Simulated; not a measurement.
Computed with DFT PBE, scalar-relativistic, plane waves, PAW. Settings: cutoff 420 eV, Γ-centred meshes spaced at most about 0.3 Å⁻¹, and about 0.25 Å⁻¹ or finer for metals (2π included), Gaussian smearing. No spin polarisation.

Temperature and zero-point effects are left out.

Two forms of Cd3TeO2 were relaxed alike.

A.

Space group Cmmm (No. 65). a = 3.822 Å, b = 14.420 Å, c = 4.565 Å, α = 90.00°, β = 90.00°, γ = 90.00°
```json
{"atom": "Cd", "site": "2c", "symmetry": "mmm", "x": "0.5000", "y": "0.0000", "z": "0.5000"}
{"atom": "Cd", "site": "4i", "symmetry": "m2m", "x": "0.0000", "y": "0.6753", "z": "0.0000"}
{"atom": "Te", "site": "2a", "symmetry": "mmm", "x": "0.0000", "y": "0.0000", "z": "0.0000"}
{"atom": "O", "site": "4j", "symmetry": "m2m", "x": "0.0000", "y": "0.9054", "z": "0.5000"}
```

B.

Space group Pn-3m:1 (No. 224). a = 6.130 Å, b = 6.130 Å, c = 6.130 Å, α = 90.00°, β = 90.00°, γ = 90.00°
```
atom  site  symmetry       x       y       z
  Cd    6d     -42.m  0.0000  0.5000  0.5000
  Te    2a      -43m  0.0000  0.0000  0.0000
   O    4b      .-3m  0.2500  0.2500  0.2500
```

Task: Which form is favoured at zero pressure, and by what margin per atom?

Result: A is lower, by 86 meV/atom. A has space group Cmmm (No. 65), 21.0 Å³/atom and no gap on its mesh; B has space group Pn-3m (No. 224), 19.2 Å³/atom and no gap. The shortest distance is 2.35 Å (Cd–O) in A and 2.65 Å (Cd–O and Te–O) in B. The lower one is the more open, so pressure narrows the difference. In A, around Cd on a site of symmetry mmm lie 4 O at 2.35 Å, 4 Te at 2.98 Å and 4 Cd at 3.41 Å; Te has 4 O at 2.66 Å, 4 Cd at 2.98 Å and 4 Cd at 3.17 Å; O is surrounded by 2 Cd at 2.35 Å, 2 Te at 2.66 Å, 1 O at 2.73 Å and 4 Cd at 3.20 Å; 1 more site not described. In B, Cd is surrounded by 4 O at 2.65 Å, 2 Te at 3.06 Å and 4 Cd at 3.06 Å; around Te lie 4 O at 2.65 Å and 6 Cd at 3.06 Å; O has 2 Te at 2.65 Å and 6 Cd at 2.65 Å. Both come from invented guesses. The lowest form computed isn't among them: it has space group P6/mmm (No. 191), 18.4 Å³/atom and lies 0.49 eV/atom below the best shown.

These runs have no spin–orbit coupling, which can matter for Te. Cells relaxed within their symmetry can be saddle points. Some structure types and database cells were kept out of the candidates from the start, so a known form may be missing.
